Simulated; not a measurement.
# Relaxing Y₃Zr

Theory: DFT PBE, scalar-relativistic, plane waves, PAW. Cutoff 420 eV, Γ-centred k mesh, Gaussian smearing, no spin polarisation in the final step.

The start puts Y₃Zr on the Cu3Au (L1_2) structure type (Pm-3m, No. 221), with Zr in place of Au, Y in place of Cu, at a guessed volume.

```
Y Zr
1.0
     4.55012    0.00000    0.00000
     0.00000    4.55012    0.00000
     0.00000    0.00000    4.55012
Y Zr
3 1
Direct
  0.00000 0.50000 0.50000
  0.50000 0.00000 0.50000
  0.50000 0.50000 0.00000
  0.00000 0.00000 0.00000
```

Cell and atoms relax at zero pressure; the relaxation can't lower the symmetry of the start. After a coarse first stage the cell is made exact in the group found at 0.06 Å.

The zero of energy is the elements' standard structures at the same level; no fitted shifts are applied.

Question: What does it relax into?

Answer: It keeps Pm-3m (No. 221). The result has the Cu3Au (L1_2) structure. Conventional cell: a = 4.901 Å. Around Y lie 4 Zr at 3.47 Å and 8 Y at 3.47 Å; around Zr lie 12 Y at 3.47 Å.

Space group Pm-3m (No. 221). a = 4.901 Å, b = 4.901 Å, c = 4.901 Å, α = 90.00°, β = 90.00°, γ = 90.00°
| atom | site | symmetry | x | y | z |
| --- | --- | --- | --- | --- | --- |
| Y | 3c | 4/mm.m | 0.0000 | 0.5000 | 0.5000 |
| Zr | 1a | m-3m | 0.0000 | 0.0000 | 0.0000 |

Question: What are its volume, energy, density and gap?

Answer: The volume per atom is 29.44 Å³. The density is 5.05 g/cm³. The energy over the elements is 0.11 eV/atom and the gap on the 10×10×10 mesh is 0 eV (a metal).

The final run used a 10×10×10 mesh on its 4-atom cell and 0.10 eV smearing. The k mesh leaves about 4 meV/atom of noise in metals. A later test with randomly moved atoms came back to it.

Cost: 5 runs of about 13 core-minutes in all, on Arm Neoverse V1 (shared hosts).